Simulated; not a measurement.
The calculation used DFT PBE, scalar-relativistic, plane waves, PAW. All cells share a 420 eV cutoff and Γ-centred k meshes spaced about 0.3 Å⁻¹ or finer (0.25 for metals, 2π included). No spin polarisation.

A search over trial structures of Ge2Bi2S gave this relaxed cell.

```
Ge Bi S
1.0
     6.05080   -3.68698    0.00000
     6.05080    3.68698    0.00000
     0.00000    0.00000    7.09200
Ge Bi S
4 4 2
Direct
  0.29915 0.00463 0.21785
  0.99537 0.70085 0.21785
  0.70085 0.99537 0.71785
  0.00463 0.29915 0.71785
  0.92047 0.35460 0.32785
  0.64540 0.07953 0.32785
  0.07953 0.64540 0.82785
  0.35460 0.92047 0.82785
  0.29082 0.70918 0.34551
  0.70918 0.29082 0.84550
```

Problem. Is it a true minimum?

Solution. As far as tested, yes. The phonons at Γ show no imaginary mode. (Phonon run: 6×6×6 k mesh, Gaussian smearing of 0.10 eV.) After random moves of the atoms it relaxes back. Other q points weren't tested. The optical modes at Γ run from 31 to 306 cm⁻¹. Ge has 1 S at 2.31 Å and 3 Bi at 2.80–2.85 Å; Bi has 3 Ge at 2.80–2.85 Å; S has 2 Ge at 2.31 Å.

These runs have no spin–orbit coupling, which can matter for Bi. Phonons of metals hang on the k mesh and the smearing.

Wall times, where recorded: PBE cell relaxation (10 atoms), 6.3 min on one thread; PBE phonon run, 26 min on 3 threads. They ran on Intel Xeon 6975P-C (Granite Rapids). This isn't a like-for-like benchmark. The hosts were shared with other jobs. The program was a development build.
